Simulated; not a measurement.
# Gd2SO2 (Ce2O2S type): how the settings move a calculation

How sensitive is a calculation of Gd2SO2 (Ce2O2S type) to its settings? A reference run comes first, then three runs with altered input.

Computed with an electronic-structure code (reference: DFT PBE+U, scalar-relativistic, plane waves, PAW, unless a step's input says otherwise).

2 further runs of the same task are left out: 2 set aside as unsound or not needed.

### Step 1. Starting point

The structure is trigonal, space group P-3m1 (No. 164). The conventional cell has a = 3.874 Å, b = 3.874 Å, c = 6.598 Å, α = 90.00°, β = 90.00°, γ = 120.00°. Gd (site symmetry 3m) is surrounded by 4 O at 2.31 Å and 3 S at 2.90 Å. O (site symmetry 3m) has 4 Gd at 2.31 Å as nearest neighbours. S (site symmetry -3m) is surrounded by 6 Gd at 2.90 Å.

Structure file:

```cif
data_structure
_symmetry_space_group_name_H-M 'P-3m1'
_symmetry_Int_Tables_number 164
_cell_length_a 3.8735
_cell_length_b 3.8735
_cell_length_c 6.5975
_cell_angle_alpha 90.000
_cell_angle_beta 90.000
_cell_angle_gamma 120.000
_cell_volume 85.73
loop_
_atom_site_label
_atom_site_type_symbol
_atom_site_symmetry_multiplicity
_atom_site_Wyckoff_symbol
_atom_site_fract_x
_atom_site_fract_y
_atom_site_fract_z
_atom_site_occupancy
Gd1 Gd 2 d 0.33333 0.66667 0.28000 1
O1 O 2 d 0.33333 0.66667 0.63000 1
S1 S 1 a 0.00000 0.00000 0.00000 1
```

### Step 2. Reference

The input, input.yaml:

```yaml
crystal:
  lattice:
    - [3.8735225393, 0.0, 0.0]
    - [-1.9367612696, 3.3545689211, 0.0]
    - [0.0, 0.0, 6.597545871]
  atoms:
    - { symbol: Gd, position: [0.3333333333, 0.6666666667, 0.28], spin: 7.55 }
    - { symbol: Gd, position: [0.6666666667, 0.3333333333, 0.72], spin: -7.55 }
    - { symbol: O, position: [0.3333333333, 0.6666666667, 0.63] }
    - { symbol: O, position: [0.6666666667, 0.3333333333, 0.37] }
    - { symbol: S, position: [0.0, 0.0, 0.0] }
basis:
  ecutwfc: 420
  ecutrho_ratio: 4
kpoints:
  mp_grid: { grid: [8, 8, 4] }
hamiltonian:
  xc: pbe
  hubbard: { sites: [{ species: Gd, l: f, u_eff: 6.0 }] }
scf:
  occupations: { method: gaussian, width: 0.05 }
  lower_state_search: "off"
output:
  forces: true
  stress: true
  eigenvalues: true
  populations: true
magnetization:
  spin_polarized: true
relax:
  f_tol: 0.015
  max_steps: 40
  cell: { stress_tol: 0.15, fix: [volume] }
checkpoint:
  read: start.run
  write: ck
  compress: false
  write_wavefunctions: false
  write_every: 100000
```

The run is started by

```bash
dft run input.yaml --threads 8 --pin off --max-ram 12288MiB --backend cpu --events-out ev --progress --plain --runs-dir out
```

From the output:

```text
[...]
Basis set: ecut = 420 eV, 1679 PW (Γ), exchange–correlation on 54×54×90 points (8 copies of the dense FFT grid, shifted against one another)
[...]
Magnetic group: BNS 164.87 (UNI 1317), of the structure as read, at distance tolerance 4.4e-5 Å
k-points: 35 of 256 (time reversal used)
[...]
SCF iter   1: F=—  HF=-20711.658724 eV  |F-HF|=—  |Δ(HF+E_count)|=         —  Δρ=1.90e-6 (↑1.90e-6 ↓1.90e-6)  dr2=1.61e-8  dr2_m=8.80e-11  M=0.000 μB ∫|m|=14.203 μB  β_m=0.30  ethr=9.86e-9  ⟨swp⟩=4.2  Hψ=21247  notcnv=0
preconditioner: auto → Resta (q_TF=auto, 2.526 Å⁻¹)  ε∞=4.8  [insulator: Δε(μ)=3.175 eV  Ē_g=14.532 eV  σ=0.050 eV  W_gap=1.00  n_scr=22 (ndim 8)  ℏωp=28.4 eV  f_vac=0.025  D(μ)=0.00/eV (n_scr^D=0)  ε∞_Penn≈4.8]
[...]
SCF iter   2: F=-20711.658724 eV  HF=-20711.658724 eV  |F-HF|=3.21e-9  |Δ(HF+E_count)|=   3.17e-7  Δρ=1.33e-6 (↑1.33e-6 ↓1.33e-6)  dr2=8.98e-9  dr2_m=4.18e-11  M=0.000 μB ∫|m|=14.203 μB  ethr=2.97e-11  ⟨swp⟩=7.4  Hψ=12233  notcnv=0
[...]
relax step   1: F+E_penalty+E_count = -20711.65872414 eV  Δ(F+E_penalty+E_count) = +0.000e0 eV  max|allowed force component| = 4.379e-2 eV/Å  Δτ_max = 0.0000 Å  P = +2.154 GPa  Ω = 85.729 Å³  fix = [volume]  reactions: volume +2.154 GPa  (2 SCF iters, dr2 thre
Basis set: ecut = 420 eV, 1655 PW (Γ), exchange–correlation on 54×54×90 points (8 copies of the dense FFT grid, shifted against one another)
[...]
relax step   2: F+E_penalty+E_count = -20711.66008687 eV  Δ(F+E_penalty+E_count) = -1.363e-3 eV  max|allowed force component| = 1.513e-1 eV/Å  Δτ_max = 0.0126 Å  P = +2.466 GPa  Ω = 85.729 Å³  fix = [volume]  reactions: volume +2.466 GPa  (7 SCF iters, dr2 thr
[...]
relax step   3: F+E_penalty+E_count = -20711.66250660 eV  Δ(F+E_penalty+E_count) = -2.420e-3 eV  max|allowed force component| = 4.716e-2 eV/Å  Δτ_max = 0.0080 Å  P = +2.277 GPa  Ω = 85.729 Å³  energy of the carried Pulay correction = +5.282e-17 eV  fix = [volu
[...]
relax step   4: F+E_penalty+E_count = -20711.66280250 eV  Δ(F+E_penalty+E_count) = -2.959e-4 eV  max|allowed force component| = 3.744e-2 eV/Å  Δτ_max = 0.0063 Å  P = +2.243 GPa  Ω = 85.729 Å³  energy of the carried Pulay correction = +5.282e-17 eV  fix = [volu
[...]
relax step   5: F+E_penalty+E_count = -20711.66286056 eV  Δ(F+E_penalty+E_count) = -5.806e-5 eV  max|allowed force component| = 3.006e-2 eV/Å  Δτ_max = 0.0029 Å  P = +2.185 GPa  Ω = 85.729 Å³  energy of the carried Pulay correction = +1.056e-16 eV  fix = [volu
[...]
relax step   6: F+E_penalty+E_count = -20711.66291339 eV  Δ(F+E_penalty+E_count) = -5.283e-5 eV  max|allowed force component| = 2.137e-4 eV/Å  Δτ_max = 0.0014 Å  P = +2.215 GPa  Ω = 85.729 Å³  energy of the carried Pulay correction = +1.056e-16 eV  fix = [volu
[...]
SCF iter   3: F=—  HF=-20711.663130 eV  |F-HF|=—  |Δ(HF+E_count)|=   1.40e-5  Δρ=2.37e-6 (↑2.36e-6 ↓2.37e-6)  dr2=9.27e-9  dr2_m=7.01e-11  M=0.000 μB ∫|m|=14.205 μB  β_m=0.54  ethr=3.00e-10  ⟨swp⟩=2.0  Hψ=4445  notcnv=0
[...]
relax step   7: F+E_penalty+E_count = -20711.66313005 eV  Δ(F+E_penalty+E_count) = -2.167e-4 eV  max|allowed force component| = 6.210e-4 eV/Å  Δτ_max = 0.0000 Å  P = +2.218 GPa  Ω = 85.729 Å³  fix = [volume]  reactions: volume +2.218 GPa  stress off target by 
[...]
SCF converged after 4 iterations
Magnetization: 0.0000 μB (27.0000 up, 27.0000 down)
[...]
Free energy (F): -20711.663130 eV
[...]
E sigma→0 (E₀):  -20711.663130 eV
Fermi energy:    12.453403 eV
[...]
  P = ⅓ Tr σ = 2.2182 GPa (22.182 kbar)
[...]
--- Relaxed structure (6 steps of the walk, 6 accepted, 1 SCFs on fresh bases) ---
[...]
```

Run time: 21 s. Hardware: 8 threads of Arm Neoverse V2, shared host; peak memory 0.68 GiB.

### Step 3. Variant: mp_grid.grid [3, 3, 1], n_extra_bands 16, lower_state_search left out

The input, input.yaml:

```yaml
crystal:
  lattice:
    - [3.855938693707, -2.873647817421e-11, 1.132250254005e-18]
    - [-1.927969346829, 3.3393408642, -5.661251270024e-19]
    - [1.928496068509e-18, -1.437602883254e-29, 6.657855306239]
  atoms:
    - { symbol: Gd, position: [0.3333333333333, 0.6666666666667, 0.2803056645553], spin: 7.0 }
    - { symbol: Gd, position: [0.6666666666667, 0.3333333333333, 0.7196943360181], spin: -7.0 }
    - { symbol: O, position: [0.3333333333333, 0.6666666666667, 0.6299421349271] }
    - { symbol: O, position: [0.6666666666667, 0.3333333333333, 0.3700578650034] }
    - { symbol: S, position: [-5.500659704953e-26, -8.994185352628e-35, -5.038355906048e-10] }
basis:
  ecutwfc: 420
  ecutrho_ratio: 4
kpoints:
  mp_grid: { grid: [3, 3, 1] }
hamiltonian:
  xc: pbe
  hubbard: { sites: [{ species: Gd, l: f, u_eff: 6.0 }] }
scf:
  occupations: { method: gaussian, width: 0.05 }
  n_extra_bands: 16
output:
  forces: true
  stress: true
magnetization:
  spin_polarized: true
```

The run is started by

```bash
dft run input.yaml --threads 8 --pin off --max-ram 12288MiB --backend cpu --events-out ev --progress --plain --runs-dir out
```

The log of the run:

```text
Warning: RAYON_NUM_THREADS=8 ignored (pool sized by the plan → 8); use --threads N
Gd: projections on atomic orbitals take those of the free atom [Kr 4d10] 4f7 5s2 5p6 5d1 6s2, of charge +0.00 (hamiltonian.pseudopotentials.projection_atoms); the dataset's partial waves leave at most 2.5e-4 of an orbital's norm unspanned inside its sphere
O: projections on atomic orbitals take those of the free atom [He] 2s2 2p4, of charge +0.00 (hamiltonian.pseudopotentials.projection_atoms); the dataset's partial waves leave at most 1.9e-8 of an orbital's norm unspanned inside its sphere
S: projections on atomic orbitals take those of the free atom [Ne] 3s2 3p4, of charge +0.00 (hamiltonian.pseudopotentials.projection_atoms); the dataset's partial waves leave at most 1.6e-7 of an orbital's norm unspanned inside its sphere
scf.n_extra_bands = 16 over 27 filled bands (N_el = 54.0): the run solves 43 bands
Engine: dft, aarch64-unknown-linux-gnu
Pseudopotentials: kind: paw
Pseudopotential: Gd, paw, valence charge 18, recommended cutoff 420 eV (normal), Gd.paw
Pseudopotential: O, paw, valence charge 6, recommended cutoff 420 eV (normal), O.paw
Pseudopotential: S, paw, valence charge 6, recommended cutoff 420 eV (normal), S.paw
Functional definition: PBE
  parameter kappa = 0.804
  parameter beta = 0.06672455060314922
  exchange = pbe_x(kappa = kappa, mu = beta*pi^2/3)
  correlation = pbe_c(beta = beta)
Crystal: 5 atoms, lattice volume = 85.729 Å³
Basis set: ecut = 420 eV, 1655 PW (Γ), exchange–correlation on 54×54×90 points (8 copies of the dense FFT grid, shifted against one another)
Bands: 43, of which v1, the nominal top of the filled ones, is band 27 counted from 1 (26 counted from 0)
Symmetry: 6 space group operations
Space group: P3m1 (ITA 156), of the structure as read, at distance tolerance 4.4e-5 Å
Magnetic group: BNS 164.87 (UNI 1317), of the structure as read, at distance tolerance 4.4e-5 Å
k-points: 3 of 9 (time reversal used)
Non-local potential: Gd, projectors of the file, l = 0: 3, l = 1: 2, l = 2: 2, l = 3: 3
Non-local potential: O, projectors of the file, l = 0: 2, l = 1: 2, l = 2: 1
Non-local potential: S, projectors of the file, l = 0: 2, l = 1: 2, l = 2: 2
PAW form: soft (Blöchl's): semilocal exchange-correlation on the pseudo side does not see the compensation charge
PAW one-centre angular grid: Gd, 590 points (default); XC on 64 Gauss nodes
PAW one-centre angular grid: O, 110 points (default); XC on 64 Gauss nodes
PAW one-centre angular grid: S, 110 points (default); XC on 64 Gauss nodes
Initial density: superposition of atomic densities (chi_scale 0.1, normalization cell, long waves kept (reshape's long-wave potential 0.27 eV rms))
Starting moments: Σ|m| = 14 μB on 2 of 5 sites
Starting magnetic order: antiferromagnet; an inversion exchanges its spin sublattices: spin-degenerate at every k-point
Initial wavefunctions: pseudopotential atomic-orbital guess
Functional: x = pbe(κ = 0.804, μ = 0.2195149727645171), c = pbe(β = 0.06672455060314922)
SCF iter   1: F=—  HF=-20711.596945 eV  |F-HF|=—  |Δ(HF+E_count)|=         —  Δρ=4.83e-2 (↑4.83e-2 ↓4.83e-2)  dr2=6.08e0  dr2_m=7.30e-1  M=0.000 μB ∫|m|=14.093 μB  β_m=0.30  ethr=3.10e-3  ⟨swp⟩=5.7  Hψ=1026  notcnv=0
Mixer restart at iter 1: flushing history
preconditioner: auto → Resta (q_TF=auto, 2.526 Å⁻¹)  ε∞=5.2  [insulator: Δε(μ)=1.925 eV  Ē_g=13.895 eV  σ=0.050 eV  W_gap=1.00  n_scr=22 (ndim 8)  ℏωp=28.4 eV  f_vac=0.000  D(μ)=0.00/eV (n_scr^D=0)  ε∞_Penn≈5.2]
spin=Collinear: Resta preconditioning applied to the charge; magnetization (m = ρ↑ − ρ↓) channel mixes plain (no charge-response kernel on spin).
SCF iter   2: F=—  HF=-20711.017422 eV  |F-HF|=—  |Δ(HF+E_count)|=   5.80e-1  Δρ=2.96e-2 (↑2.96e-2 ↓2.96e-2)  dr2=1.57e0  dr2_m=4.51e-1  M=0.000 μB ∫|m|=14.133 μB  β_m=0.48  ethr=3.10e-3  ⟨swp⟩=2.3  Hψ=390  notcnv=0  defer=56
SCF iter   3: F=—  HF=-20711.646955 eV  |F-HF|=—  |Δ(HF+E_count)|=   6.30e-1  Δρ=1.41e-2 (↑1.41e-2 ↓1.41e-2)  dr2=4.10e-1  dr2_m=8.22e-2  M=0.000 μB ∫|m|=14.188 μB  β_m=0.57  ethr=2.90e-3  ⟨swp⟩=3.3  Hψ=448  notcnv=0  defer=56
SCF iter   4: F=—  HF=-20711.785697 eV  |F-HF|=—  |Δ(HF+E_count)|=   1.39e-1  Δρ=3.19e-3 (↑3.19e-3 ↓3.19e-3)  dr2=2.84e-2  dr2_m=2.34e-3  M=0.000 μB ∫|m|=14.206 μB  β_m=0.67  ethr=7.60e-4  ⟨swp⟩=3.3  Hψ=486  notcnv=0  defer=56
SCF iter   5: F=—  HF=-20711.788582 eV  |F-HF|=—  |Δ(HF+E_count)|=   2.89e-3  Δρ=1.21e-3 (↑1.21e-3 ↓1.21e-3)  dr2=1.06e-2  dr2_m=7.25e-6  M=0.000 μB ∫|m|=14.206 μB  β_m=0.83  ethr=5.26e-5  ⟨swp⟩=3.0  Hψ=354  notcnv=0  defer=54
SCF iter   6: F=—  HF=-20711.790955 eV  |F-HF|=—  |Δ(HF+E_count)|=   2.37e-3  Δρ=4.42e-4 (↑4.37e-4 ↓4.42e-4)  dr2=7.05e-4  dr2_m=4.50e-5  M=0.000 μB ∫|m|=14.208 μB  β_m=0.83  ethr=1.95e-5  ⟨swp⟩=3.0  Hψ=450  notcnv=0  defer=54
SCF iter   7: F=—  HF=-20711.791310 eV  |F-HF|=—  |Δ(HF+E_count)|=   3.55e-4  Δρ=2.11e-4 (↑2.11e-4 ↓2.11e-4)  dr2=1.45e-4  dr2_m=3.65e-6  M=0.000 μB ∫|m|=14.208 μB  β_m=0.86  ethr=1.31e-6  ⟨swp⟩=2.0  Hψ=462  notcnv=0  defer=54
SCF iter   8: F=—  HF=-20711.791425 eV  |F-HF|=—  |Δ(HF+E_count)|=   1.14e-4  Δρ=4.83e-5 (↑4.78e-5 ↓4.83e-5)  dr2=6.99e-6  dr2_m=1.51e-7  M=0.000 μB ∫|m|=14.207 μB  β_m=0.93  ethr=2.69e-7  ⟨swp⟩=2.0  Hψ=404  notcnv=0  defer=54
SCF iter   9: F=—  HF=-20711.791432 eV  |F-HF|=—  |Δ(HF+E_count)|=   7.54e-6  Δρ=1.75e-5 (↑1.75e-5 ↓1.70e-5)  dr2=1.24e-6  dr2_m=1.74e-8  M=0.000 μB ∫|m|=14.207 μB  β_m=0.92  ethr=1.29e-8  ⟨swp⟩=2.0  Hψ=420  notcnv=0  defer=54
SCF iter  10: F=—  HF=-20711.791433 eV  |F-HF|=—  |Δ(HF+E_count)|=   8.56e-7  Δρ=6.61e-6 (↑6.55e-6 ↓6.61e-6)  dr2=1.08e-7  dr2_m=2.65e-9  M=0.000 μB ∫|m|=14.207 μB  β_m=0.94  ethr=2.29e-9  ⟨swp⟩=2.0  Hψ=416  notcnv=0  defer=54
SCF iter  11: F=-20711.791433 eV  HF=-20711.791433 eV  |F-HF|=5.09e-8  |Δ(HF+E_count)|=   8.55e-8  Δρ=4.04e-6 (↑4.04e-6 ↓3.86e-6)  dr2=4.55e-8  dr2_m=6.87e-10  M=0.000 μB ∫|m|=14.207 μB  ethr=1.85e-10  ⟨swp⟩=3.0  Hψ=933  notcnv=0
SCF 1 converged in 11 iterations: F = -20711.791433 eV  dr2 = 4.55e-8
SCF converged after 11 iterations
Magnetization: 0.0000 μB (27.0000 up, 27.0000 down)
Absolute magnetization: 14.2081 μB (∫|ρ↑−ρ↓|, with the PAW one-centre terms)
Spin contamination: 7.0172 ħ² per cell (⟨S²⟩ above its minimum at these occupations)
Per-site moments (μB) at R_I (Å): [(6.860652758597778, 0.9508247855119245), (-6.860660010811323, 0.9508247859696494), (0.019773614276482786, 0.9508247859696494), (-0.019772695993051304, 0.9508247855119245), (4.9103927486449686e-8, 1.1983049832651287)]
Free energy (F): -20711.791433 eV
Harris-Foulkes:  -20711.791433 eV  (|F-HF|=5.09e-8)
Internal energy: -20711.791433 eV  (E = F + TS)
E sigma→0 (E₀):  -20711.791433 eV
Fermi energy:    12.342536 eV
--- Per-component energies (eV) ---
  E_band       = -24.282735
  E_kinetic    = 1270.491859
  E_local      = -5056.278268  (includes V_loc(G=0)·N_el)
  E_nonlocal   = 695.387834
  E_hartree    = 2088.451060
  E_xc         = -717.634996
  E_vxc        = -789.908782  (∫ρ·V_xc dr)
  E_hubbard    = 0.293136  (on-site DFT+U / exact-exchange correction)
  E_vhub       = -41.650822  (the Hubbard potential's part of the band-sum identity)
  E_paw        = -13811.740989  (= ΣΔE_a)
  E_vpaw       = -279.231544  (= ΣTr[D̂ρ^β])
  E_aug_tail   = 0.004877  (compensation charges beyond the density's cutoff)
  E_ewald      = -5180.765946
  E_smearing   = -0.000000  (= −TS)
  E_closure    = 0.000000  (closes the sum)
  Σ components = -20711.791433   (vs F -20711.791433, Δ=0.00e0)
--- Forces (eV/Å), atoms counted from 1 ---
  atom   1  Gd     0.00000000     0.00000000     0.18997352
  atom   2  Gd    -0.00000000    -0.00000000    -0.19001813
  atom   3  O     -0.00000000     0.00000000     0.07361931
  atom   4  O      0.00000000    -0.00000000    -0.07358250
  atom   5  S      0.00000000     0.00000000    -0.00001733
  max |Σ_I F_I| component: 2.51e-5 eV/Å
--- Stress (GPa, compression-positive) ---
        1.524768       0.000000       0.000000
        0.000000       1.524768      -0.000000
        0.000000      -0.000000       1.902832
  P = ⅓ Tr σ = 1.6508 GPa (16.508 kbar)
Occupation matrices written to <dir>
```

It took 1.3 s on 8 threads of Arm Neoverse V2, shared host; peak memory 0.43 GiB.

Changing the k-point mesh, band count and search for lower states moves the energy by -25.7 meV/atom, and the pressure goes from 2.2 to 1.7 GPa, the gap on the mesh goes from 3.12 to 3.19 eV and the largest force goes from 0.00 to 0.19 eV/Å. A gap read on a mesh depends on which points the mesh holds, and a coarse mesh shifts the density too.

(Part 1 of 2 ends here.)
